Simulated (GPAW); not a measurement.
Te2Os:

```
Os Te
1.0
     0.00000    3.35547    3.35547
     3.35547    0.00000    3.35547
     3.35547    3.35547    0.00000
Os Te
1 2
Direct
  0.00000 0.00000 0.00000
  0.25000 0.25000 0.25000
  0.75000 0.75000 0.75000
```

The cell comes from a database or a generator and needn't be the stable form of this composition.

Base run:

```yaml
Program: GPAW 26.7.0
Functional: RPBE
Potentials_or_basis: the program's PAW data sets (release 1.2.1) made for this functional
Cutoff: 600 eV
Basis: pw
k_mesh: 7 × 7 × 7
Occupations: fermi-dirac, width 0.05 eV
Spin: no spin polarisation
```

Its results: pressure -6.6 GPa.

Q: The run is repeated on the same cell with these changes: functional from RPBE to LDA. What comes out?

A: Pressure -14.5 GPa.

LDA binds more tightly than RPBE, so the same cell stands under less pressure.

Wall-clock times with 3 atoms in the input: RPBE band structure, 51 s; LDA band structure, 52 s. They ran on one thread of Intel Xeon 6975P-C (Granite Rapids). Each time covers all that its run computed. The hosts were shared, so the times are rough.
